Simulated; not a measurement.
Relaxing cobalt (diamond)

All numbers below come from an electronic-structure code, DFT, RPBE, plane waves (420 eV) with PAW, scalar-relativistic. The PAW files were generated under PBE, with cores re-solved for the functional.

k-point mesh 11×11×11, Fermi-Dirac smearing 0.1 eV, no spin polarisation. Cell and atoms relax.

Starting structure:

```yaml
crystal:
  lattice:
    - [0.0, 2.4634331982, 2.4634331982]
    - [2.4634331982, 0.0, 2.4634331982]
    - [2.4634331982, 2.4634331982, 0.0]
  atoms:
    - { symbol: Co, position: [0.125, 0.125, 0.125] }
    - { symbol: Co, position: [0.875, 0.875, 0.875] }
hamiltonian:
  xc: rpbe
  pseudopotentials:
    kind: paw
    paw:
      Co: "pseudopotentials/Co.paw"
basis:
  ecutwfc: 420
  fft_grid_basis: typed
kpoints:
  mp_grid: { grid: [11, 11, 11], shift: [0, 0, 0] }
magnetization:
  spin_polarized: false
scf:
  occupations: { method: fermi_dirac, width: 0.1 }
relax:
  max_steps: 60
  f_tol: 0.01
  cell: {}
output:
  write_density: true
  write_potential: true
  elf: true
  volumetric_format: npy
```

Question: What cell does the relaxation end in?

Answer: Fd-3m with a = 4.973 Å; 15.37 Å³ per atom against 14.95 at the start (2.8 %).

Question: How much energy does the relaxation gain?

Answer: 4.5 meV per atom.

Path of the relaxation (the plane waves are chosen anew near the end, which can shift the energy a little):

```csv
step,E − E(final) (meV/atom),V (Å³/atom),P (GPa),max force (eV/Å)
0,4.55,14.949,3.54,0.000
1,1.08,15.182,1.52,0.000
2,0.34,15.362,0.07,0.000
3,0.35,15.371,0.00,0.000
4,0.00,15.371,0.03,0.000
```

Spin polarisation is off here; a magnetic state may lie lower.

The RPBE relaxation behind this (2 atoms in its input) took 4 s of wall time on 2 threads (processor not recorded). The program was a development build.
